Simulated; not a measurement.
The calculation used DFT PBE, scalar-relativistic, plane waves, PAW. All cells share a 420 eV cutoff and Γ-centred k meshes spaced at most about 0.3 Å⁻¹ (about 0.25 or finer for metals, 2π included). No spin polarisation.

Temperature and zero-point effects are left out.

Compare these two cells of MgPdC2N2, each relaxed at this level.

1.

```
Mg Pd C N
1.0
    -1.54766    3.08301    4.58801
     1.54766   -3.08301    4.58801
     1.54766    3.08301   -4.58801
Mg Pd C N
1 1 2 2
Cartesian
  0.0000 0.0000 0.0000
  0.0000 3.0830 0.0000
  1.5477 0.0000 2.6460
  0.0000 3.0830 1.9421
  1.5477 0.0000 1.4594
  0.0000 3.0830 3.1286
```

2.

```
Mg Pd C N
1.0
     3.56772   -4.52706    0.00000
     3.56772    4.52706    0.00000
    -0.88971    0.00000    2.94433
Mg Pd C N
1 1 2 2
Direct
  0.91881 0.91881 0.96627
  0.53993 0.53993 0.47274
  0.74004 0.31191 0.51713
  0.31191 0.74004 0.51713
  0.83662 0.15137 0.51330
  0.15137 0.83662 0.51330
```

**Question.** Which is lower in energy, and by how much?

**Answer.** Cell 2 is lower, by 11 meV/atom. Cell 1 has space group Immm (No. 71), 14.6 Å³/atom and no gap on its mesh; cell 2 has space group Cm (No. 8), 15.9 Å³/atom and no gap. The shortest distance is 1.19 Å (C–N) in cell 1 and 1.19 Å (C–N) in cell 2. The lower one is the more open, so pressure narrows the difference. In cell 1, Mg is surrounded by 4 N at 2.13 Å; around Pd lie 2 C at 1.94 Å; C has 1 N at 1.19 Å and 1 Pd at 1.94 Å; around N lie 1 C at 1.19 Å and 2 Mg at 2.13 Å. In cell 2, Mg has 4 N at 2.15–2.17 Å and 1 Pd at 2.69 Å; Pd is surrounded by 2 C at 1.95 Å and 1 Mg at 2.69 Å; C is surrounded by 1 N at 1.19 Å and 1 Pd at 1.95 Å; around N lie 1 C at 1.19 Å and 2 Mg at 2.15–2.17 Å. Origin: cell 1, invented; cell 2, invented, then shaken at random and relaxed again. Shaken at random and relaxed again, cell 1 falls into cell 2, 11 meV/atom lower, so it is a saddle point or a shallow minimum.

For metals, differences of a few meV/atom aren't resolved. Cells without such a test can be saddle points.
